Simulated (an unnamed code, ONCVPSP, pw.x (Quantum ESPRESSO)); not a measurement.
# From atom to crystal: ONCV potential for germanium

ONCVPSP 4.0.1.1 (patched build) input, shortened (lines: element, Z, core and valence counts, functional; n l f; lmax; l rc ep ncon nbas qcut; lloc lpopt rc5 dvloc0; l nproj debl; icmod fcfact rcfact), PBE, scalar-relativistic:

```
  Ge 32.00    6    2        4      upf
    1    0    2.00
    2    0    2.00
    2    1    6.00
    3    0    2.00
    3    1    6.00
    3    2   10.00
    4    0    2.00
    4    1    2.00
    2
    0    1.65    0.00    3    7    4.10
    1    1.95    0.00    5    9    4.80
    2    2.00    0.26    4    7    5.40
    4    5    1.50    0.00
    0    2    3.00
    1    2    0.80
    2    2    3.70
    0    0.00    0.00
```

Crystal test: diamond Ge in pw.x 7.5, no spin, 8³ k-points, Fermi–Dirac smearing 0.01 Ry, cutoffs 75/300 Ry. The reference is all-electron LAPW (unnamed code) with the same functional, mesh and smearing; V0 and B0 come from Birch–Murnaghan fits to the pressures at five volumes. Errors are pseudo minus all-electron; Δ is the rms difference of the E(V) curves that follow from these fits, minima aligned, over ±6 % about the mean V0. Mesh and smearing are coarse, so the numbers serve the comparison and aren't converged zero-temperature values; the lattice is a test structure that the element need not adopt.

All-electron: a0 = 5.765 Å (V0 = 23.95 Å³/atom), B0 = 57.6 GPa.

Question: How far does the potential miss the all-electron equation of state?

Answer: mean pressure error (GPa): +0.33; a0 (Å): 5.777; a0 error (%): +0.20; B0 error (%): -1.7; Δ (meV/atom): 1.7.

```json
{"V (Å³/atom)": "22.753", "P all-electron (GPa)": "3.34", "P pseudo (GPa)": "3.69"}
{"V (Å³/atom)": "23.352", "P all-electron (GPa)": "1.55", "P pseudo (GPa)": "1.91"}
{"V (Å³/atom)": "23.951", "P all-electron (GPa)": "0.00", "P pseudo (GPa)": "0.34"}
{"V (Å³/atom)": "24.550", "P all-electron (GPa)": "-1.34", "P pseudo (GPa)": "-1.02"}
{"V (Å³/atom)": "25.149", "P all-electron (GPa)": "-2.50", "P pseudo (GPa)": "-2.20"}
```

Question: At the middle volume, how do free energy and pressure move when the wave cutoff is lowered (ecutrho kept at four times it)?

Answer:

| cutoff (Ry) | shift of F (meV/atom) | shift of P (GPa) |
| --- | --- | --- |
| 34 | +12.5 | +0.08 |
| 45 | +8.3 | +0.06 |
| 60 | +4.0 | +0.01 |

The run at the middle volume (29 k-points, 8 iterations) took about 22 s on one core of a shared host (Neoverse-V1, 32 threads, 126 GiB, load 13).
